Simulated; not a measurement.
Trial structures of SiSn₅: starts and ends

All numbers below come from an electronic-structure code, DFT PBE, scalar-relativistic, plane waves, PAW. All cells share a 420 eV cutoff and Γ-centred k meshes spaced about 0.3 Å⁻¹ or finer (0.25 for metals, 2π included). No spin polarisation in the final relaxations.

Each guess was relaxed in cell and atoms at zero pressure, within the symmetry of its start. Temperature and zero-point effects are left out. Coordination counts Sn atoms around Si (those within 1.25 times the shortest such distance or 1.15 times the sum of covalent radii; the shortest distance is added where it is long for a bond).

| guess | made from | start group | V start (Å³/atom) | end group | V end (Å³/atom) | coordination at the end | gap on mesh (eV) | E over the lowest end (meV/atom) |
| --- | --- | --- | --- | --- | --- | --- | --- | --- |
| 1 | Ti5Si type | R32 | 29.3 | R32 | 25.9 | Si 12 from 3.3 Å | 0 | 124 |
| 2 | random cell | R-3m | 28.2 | R-3m | 27.0 | Si 6 | 0 | 144 |
| 3 | a cell proposed by chemical analogy | P-3m1 | 32.2 | P-3m1 | 33.9 | Si 1 | 0 | 0 |
| 4 | a cell proposed by chemical analogy | I-4m2 | 24.7 | ? | ? | ? | ? | ? |
| 5 | Mg5Cu type | P-62m | 31.6 | P-62m | 25.9 | Si 12 from 3.3 Å | 0 | 109 |
| 6 | a cell proposed by chemical analogy | P6/mmm | 24.7 | P6/mmm | 26.4 | Si 8 from 3.0 Å | 0 | 57 |

Guess 4 as it starts:

```yaml
crystal:
  lattice:
    - [-2.83000, 2.83000, 4.62500]
    - [2.83000, -2.83000, 4.62500]
    - [2.83000, 2.83000, -4.62500]
  atoms:
    - { symbol: Si, position: [0.00000, 0.00000, 0.00000] }
    - { symbol: Sn, position: [0.41667, 0.91667, 0.50000] }
    - { symbol: Sn, position: [0.08333, 0.58333, 0.50000] }
    - { symbol: Sn, position: [0.33333, 0.33333, 0.00000] }
    - { symbol: Sn, position: [0.75000, 0.25000, 0.50000] }
    - { symbol: Sn, position: [0.66667, 0.66667, 0.00000] }
```

Task: Predict the end of this guess and its energy over the lowest end.

Result: It ends in space group I-4m2 (No. 119), with a = 5.744 Å, c = 9.593 Å, 26.4 Å³/atom and no gap. It lies 62 meV/atom over the lowest end, within the noise of guess 6 and below guess 5. Counting Sn atoms around Si, this end has Si 6 from 3.0 Å and the lowest (guess 3) has Si 1.

```cif
data_structure
_symmetry_space_group_name_H-M 'I-4m2'
_symmetry_Int_Tables_number 119
_cell_length_a 5.7441
_cell_length_b 5.7441
_cell_length_c 9.5934
_cell_angle_alpha 90.000
_cell_angle_beta 90.000
_cell_angle_gamma 90.000
_cell_volume 316.53
loop_
_atom_site_label
_atom_site_type_symbol
_atom_site_symmetry_multiplicity
_atom_site_Wyckoff_symbol
_atom_site_fract_x
_atom_site_fract_y
_atom_site_fract_z
_atom_site_occupancy
Si1 Si 2 a 0.00000 0.00000 0.00000 1
Sn1 Sn 4 f 0.50000 0.00000 0.42815 1
Sn2 Sn 4 e 0.00000 0.00000 0.31461 1
Sn3 Sn 2 c 0.00000 0.50000 0.25000 1
```

The zero of energy is the elements' standard structures at the same level; no fitted shifts are applied. The references include grey tin.

Task: Is the lowest end bound against the elements?

Result: No: its formation energy is +0.12 eV/atom. The separate elements lie lower, so it is unstable against them.

The k mesh leaves some 4 meV/atom of noise in the energy of each metallic cell. The zero gap of P-3m1 may come from the functional, which often closes small gaps. With atoms moved at random, P6/mmm went lower on a coarse mesh, which no converged run confirmed; P-3m1 and I-4m2 came back. Without a clear test, and held by symmetry: P-62m, R32 and R-3m. A lower structure may well exist outside this small set. Some candidate types were left out of the draw beforehand, so a known form may be missing.

Timing: 12 of the runs behind this (PBE cell relaxation; inputs of 6 to 12 atoms) needed 4.1 s to 2.1 min of wall time each (median 13 s), on one thread of AMD EPYC 9R45 (Zen 5). Launch command: `dft run input.yaml --threads 1 --pin off --max-ram 2560MiB --backend cpu --events-out ev --progress --plain --runs-dir out`. The hosts were shared, so the times are rough. The program was a development build.
